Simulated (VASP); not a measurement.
Set up this calculation in VASP 6.6.1, as the native input.

- Task: single point
- Functional: PBE
- Dispersion: D3(BJ)
- Potentials or basis: VASP PAW PBE potentials, release 64 (Ge_d, Se)
- Cutoff: 520 eV
- k mesh: 8 × 8 × 1
- Occupations: gaussian, width 0.02 eV
- Spin: no spin polarisation
- Dipole correction: no
- Further INCAR settings: ALGO = Fast; EDIFF = 1e-07; NBANDS = 72

The structure of GeSe lies in POSCAR:

```
GeSe
1.0
    3.8300000000      0.0000000000      0.0000000000
    0.0000000000      4.3800000000      0.0000000000
    0.0000000000      0.0000000000     27.5738200000
Ge Se
6 6
Direct
    0.7500000000      0.8978748115      0.2517686046
    0.2500000000      0.3934190065      0.3477273618
    0.7500000000      0.6101511090      0.4494830810
    0.2500000000      0.1101511090      0.5505169190
    0.7500000000      0.8934190065      0.6522726382
    0.2500000000      0.3978748115      0.7482313954
    0.2500000000      0.4969233123      0.2553903696
    0.7500000000     -0.0053703167      0.3427241353
    0.2500000000      1.0040020774      0.4582393117
    0.7500000000      0.5040020774      0.5417606883
    0.2500000000      0.4946296833      0.6572758647
    0.7500000000     -0.0030766877      0.7446096304
```

The cell was built by a generator and needn't be a form met in nature.

These files were run (other wordings do the same):

INCAR

```
PREC     = Accurate       # precision mode
ENCUT    = 520            # plane-wave cutoff, eV
EDIFF    = 1E-7           # SCF threshold, eV
ISMEAR   = 0              # smearing method
SIGMA    = 0.02           # smearing width, eV
LREAL    = F              # projectors in reciprocal space
LASPH    = T              # aspherical terms in the spheres
NELM     = 100            # most SCF steps
ALGO     = Fast           # electronic algorithm
ISIF     = 2              # what is computed and relaxed
LWAVE    = F              # write WAVECAR
LCHARG   = F              # write CHGCAR
GGA      = PE             # functional
IVDW     = 12             # dispersion correction
NBANDS   = 72             # bands
```

KPOINTS

```
regular mesh
0
Gamma
  8 8 1
```

Potentials or basis: VASP PAW PBE potentials, release 64 (Ge_d, Se).

Run with:

```console
$ cat potpaw_PBE.64/Ge_d/POTCAR potpaw_PBE.64/Se/POTCAR > POTCAR
$ mpirun -np 1 vasp_std > vasp.out
```

It gave:

```
Largest force              : 0.021 eV/Å
Band gap on the k mesh     : 0.80 eV, indirect (least direct gap 1.04 eV)
Dispersion energy per atom : -0.317 eV
```

Wall time 12 min on 1 thread of AMD EPYC 9R45 96-Core Processor (Zen 5), with other jobs on the host, peak memory 0.83 GiB.
